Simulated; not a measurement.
## Structure search for Bi2Se5

The calculation used DFT PBE, scalar-relativistic, plane waves, PAW. All cells share a 420 eV cutoff and Γ-centred k meshes spaced at most about 0.3 Å⁻¹ (about 0.25 or finer for metals, 2π included). No spin polarisation.

Energies over the elements count from the elements' standard structures at the same level, with no fitted energy shifts.

These are static total energies at zero pressure. Only the structures computed here compete, so a lower one can exist. The k mesh leaves some 4 meV/atom of noise in the energy of each metallic cell. Weakly bound directions are ill-defined at this level, which has no dispersion term (P-3m1), and this can change margins and order among such cells. These runs have no spin–orbit coupling, which can matter for Bi. The reference form of Se is held partly by dispersion forces, which this level lacks.

Invented guesses were relaxed alike, and ends that match in structure were merged. ΔE counts from the first row. Coordination counts Se atoms around Bi (those within 1.25 times the shortest such distance or 1.15 times the sum of covalent radii, 1.27 where that leaves under three; a plus sign parts nearer from farther groups). The ends were matched against large subsets of the Crystallography Open Database and the Materials Project, so a missing match doesn't prove that a structure is unreported.

```
#                         reached from  type and space group  atoms  Å³/atom  coordination  ΔE (meV/atom)  gap on mesh (eV)  in databases
1  a cell proposed by chemical analogy       P-3m1 (No. 164)      7     33.0          Bi 6              0              0.00      no match
2                   Mn2Au5 type (C2/m)         C2/m (No. 12)      7     29.2        Bi 5+2              9              0.00      no match
3                   Ga2Te5 type (I4/m)         I4/m (No. 87)      7     30.1        Bi 4+4             65              0.00      no match
```

The lowest: Space group P-3m1 (No. 164), trigonal, a = 4.090 Å, c = 15.968 Å. Bi has 3 Se at 2.86 Å and 3 Se at 3.09 Å; around Se on a site of symmetry 3m lie 3 Bi at 2.86 Å; Se on a second site of symmetry 3m is surrounded by 1 Se at 2.19 Å; Se on a site of symmetry -3m has 6 Bi at 3.09 Å. Its energy over the elements is −0.16 eV/atom. Whether it is stable depends on the other phases of the system, which aren't compared here. An observed structure of this formula, if there is one, may be missing.

```
CELL_PARAMETERS angstrom
4.08989 0.00000 0.00000
-2.04494 3.54195 0.00000
0.00000 0.00000 15.96771
ATOMIC_POSITIONS crystal
Bi 0.66667 0.33333 0.87522
Bi 0.33333 0.66667 0.12478
Se 0.33333 0.66667 0.77393
Se 0.00000 0.00000 0.43147
Se 0.00000 0.00000 0.56853
Se 0.66667 0.33333 0.22607
Se 0.00000 0.00000 0.00000
```

The second: Space group C2/m (No. 12), monoclinic, a = 14.112 Å, b = 4.152 Å, c = 7.177 Å, β = 103.3°. Bi has 3 Se at 2.79–2.88 Å, 2 Se at 3.13 Å and 2 Se at 3.49 Å; Se on a site of symmetry m is surrounded by 1 Se at 2.37 Å and 1 Se at 2.78 Å; Se on a second site of symmetry m is surrounded by 3 Bi at 2.79–2.88 Å; Se on a site of symmetry 2/m has 2 Se at 2.78 Å and 4 Bi at 3.13 Å. Counting Se atoms around Bi, the first has Bi 6 and the second has Bi 5+2. The first and the second both hold Se–Se pairs. Cells relaxed within their symmetry can be saddle points. Some structure types and database cells were kept out of the candidates from the start, so a known form may be missing.
